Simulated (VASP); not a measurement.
Input of a VASP 6.6.1 run:

The input INCAR:

```
SYSTEM = TiSi
ALGO = Normal ; DIPOL = 0.5 0.5 0.294
EDIFF = 1E-6 ; ENCUT = 520
GGA = PE ; IDIPOL = 3
ISIF = 2 ; ISMEAR = 0
LASPH = .True. ; LCHARG = .True.
LDIPOL = .True. ; LELF = .True.
LREAL = .False. ; LVACPOTAV = .True.
LVHAR = .True. ; LWAVE = .False.
NBANDS = 15 ; NELM = 100
PREC = Accurate ; SIGMA = 0.02
```

Contents of KPOINTS:

```
k-points
0
Gamma
  12 12 1
  0 0 0
```

POSCAR

```
TiSi
1.0
    4.2430850995      0.0000000027      0.0000000000
   -2.1215425521      3.6746194853      0.0000000000
    0.0000000000      0.0000000000     23.8000000000
Ti Si
1 1
Direct
    0.0000000000      0.0000000000      0.2941176471
    0.3333333333      0.6666666667      0.2941176471
```

Potentials or basis: VASP PAW PBE potentials, release 64 (Ti_sv, Si).

Launch:

```console
$ cat potpaw_PBE.64/Ti_sv/POTCAR potpaw_PBE.64/Si/POTCAR > POTCAR
$ mpirun -np 1 vasp_std > vasp.out
```

Q: Estimate the band gap on the k mesh.

A: 0.38 eV, indirect (least direct gap 0.69 eV).

Q: Estimate the ionisation potential of the upper face.

A: 4.50 eV.

Time and hardware: the PBE single point behind this (2 atoms in its input) took 2.2 min of wall time on one MPI rank of Intel Xeon Platinum 8259CL (Skylake/Cascade Lake). The host was shared, so the time is rough.
